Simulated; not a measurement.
## Structure relaxation of YSi2

These are results of DFT PBE, scalar-relativistic, plane waves, PAW, not measurements. Cutoff 420 eV, Γ-centred k mesh, Gaussian smearing, no spin polarisation in the final step.

YSi2 was placed on the sites of a reported Th2Ag cell (I4/mcm, No. 140), with Y in place of Ag, Si in place of Th, at a guessed volume.

```
Y Si
1.0
    -3.37035    3.37035    2.59469
     3.37035   -3.37035    2.59469
     3.37035    3.37035   -2.59469
Y Si
2 4
Direct
  0.75000 0.75000 0.00000
  0.25000 0.25000 0.00000
  0.15850 0.65850 0.81700
  0.65850 0.84150 0.50000
  0.84150 0.34150 0.18300
  0.34150 0.15850 0.50000
```

Cell and atoms relax at zero pressure; the relaxation can't lower the symmetry of the start. After a coarse first stage the cell is made exact in the group found at 0.06 Å.

The zero of energy is the elements' standard structures at the same level; no fitted shifts are applied.

(1) What does it relax into?

(2) What are its volume, energy, density and gap?

## Answers

(1) It ends in P4/mmm (No. 123). Conventional cell: a = 3.749 Å, c = 4.531 Å. Y is coordinated by 8 Si at 2.94 Å; Si has 4 Si at 2.65 Å and 4 Y at 2.94 Å.

```
Y Si
1.0
     3.74895    0.00000    0.00000
     0.00000    3.74895    0.00000
     0.00000    0.00000    4.53099
Y Si
1 2
Direct
  0.00000 0.00000 0.50000
  0.50000 0.00000 0.00000
  0.00000 0.50000 0.00000
```

(2) The volume per atom is 21.23 Å³. The density is 3.78 g/cm³. The energy over the elements is -0.37 eV/atom and the gap on the 12×12×10 mesh is 0 eV (a metal).

The final run used a 12×12×10 mesh on its 3-atom cell and 0.10 eV smearing. For metals, differences of a few meV/atom aren't resolved. A structure relaxed within its symmetry needn't be a true minimum. The steps took roughly 110 core-seconds in all.

Cost: 3 runs of about 1.8 core-minutes in all, on Intel Xeon 6975P-C (Granite Rapids) (shared hosts).